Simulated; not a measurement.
Mo2N: 14N nuclear quadrupole resonance

Cell: a structure deposited in the COD, ions relaxed with PBE at fixed cell.

Space group I4_1/amd:1 (No. 141); a = 4.2000, c = 8.0000 Å.

```
site  Wyckoff  site symmetry       x       y       z
  Mo       8e           2mm.  0.0000  0.0000  0.2610
   N       4a           -4m2  0.0000  0.0000  0.0000
```

One atom of each set is listed; the run and its k-mesh use a cell of 6 atoms with edges of 4.98, 4.98, 4.98 Å.

The numbers come from a DFT calculation (PBEsol, plane waves and PAW, scalar-relativistic, 420 eV cutoff, Γ-centred 16×16×16 k-points, Fermi–Dirac smearing 0.05 eV).

14N: I = 1, Q = 20.44 mb (year-2017 value). Static lattice, zero field.

Q: The simulated lines lie at 0.489 MHz. What are |C_Q|, η and |V_zz| at N?

A: For I = 1 the lines are ν± = (3/4)|C_Q|(1 ± η/3) and ν₀ = |C_Q|η/2. Here |C_Q| = 0.652 MHz, η = 0.00 and |V_zz| = 1.32 × 10²¹ V/m². The calculation gives V_zz positive; the lines don't show the sign. The site has 6 Mo at 2.09–2.10 Å.

An axis of threefold or higher order runs through N, so V_zz lies along it and η is zero.

With no gap above 0.1 eV, as in a metal, the gradients can converge slowly in k. Without spin–orbit coupling (the program notes it for Mo) the gradients can shift by some per cent, and by up to a factor of two, as the program warns.

Hardware: 1 thread of Intel Xeon 6975P-C (Granite Rapids) (x86_64; 16 cores open to the job, memory cap 3.0 GiB, no GPU), a shared host with a load of 0.7 a core. Wall time 42 s, CPU time 40 s, peak memory 0.9 GiB.
